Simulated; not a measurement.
Elements on the sites of an ideal zinc blende lattice, at a guessed lattice constant:

```
B Al Ga In Sb
1.0
    -5.91784    5.91784    0.00000
    -5.91784    0.00000    5.91784
     0.00000    5.91784    5.91784
B Al Ga In Sb
2 2 2 2 8
Direct
  0.00000 0.50000 0.00000
  0.00000 0.50000 0.50000
  0.00000 0.00000 0.50000
  0.50000 0.00000 0.50000
  0.00000 0.00000 0.00000
  0.50000 0.50000 0.00000
  0.50000 0.00000 0.00000
  0.50000 0.50000 0.50000
  0.87500 0.87500 0.37500
  0.37500 0.87500 0.37500
  0.87500 0.37500 0.37500
  0.87500 0.87500 0.87500
  0.37500 0.37500 0.37500
  0.37500 0.87500 0.87500
  0.87500 0.37500 0.87500
  0.37500 0.37500 0.87500
```

Cell and atoms were relaxed without symmetry on coarser meshes and computed once more. Method: DFT PBEsol, scalar-relativistic, plane waves, PAW.

Plane waves to 420 eV, a k mesh through Γ of 5×5×5 on the computed 16-atom cell and Gaussian smearing (0.10 eV); no spin polarisation.

The relaxation ran on 2×2×2 (shifted) and then 3×3×3 k points with a smearing of 0.1 eV, from sites shaken by 0.02 Å.

Task: What does the relaxation give?

Result: A volume of 27.26 Å³/atom and no gap on the mesh. It lies 0.17 eV/atom above the elements' standard states (static lattices, no corrections for gases). The atoms leave their sites by 0.17 Å (root mean square) and 0.30 Å at most, and the cell stretches by up to 0.7 % at fixed volume.

```
B Al Ga In Sb
1.0
    -6.05778    6.02994   -0.03476
    -6.02217    0.00035    5.99750
    -0.00513    5.98898    5.99213
B Al Ga In Sb
2 2 2 2 8
Direct
  0.00106 0.50081 0.00140
  0.00088 0.50121 0.49643
  0.99986 0.99890 0.50072
  0.50483 0.00409 0.49909
  0.99593 0.00003 0.00162
  0.50007 0.49544 0.00022
  0.50322 0.00130 0.99407
  0.50478 0.49677 0.49601
  0.88761 0.84249 0.38470
  0.36754 0.88628 0.38392
  0.90340 0.38991 0.35409
  0.89675 0.83749 0.88298
  0.33611 0.38538 0.38058
  0.36652 0.86839 0.87262
  0.89096 0.39204 0.85844
  0.33190 0.39542 0.89115
```

Spin-orbit coupling is left out, which matters for the bands of heavy elements.

Cost: 2 runs of about 6.2 core-minutes in all (earlier runs that led there not counted), on Intel Xeon 6975P-C (Granite Rapids) (shared hosts).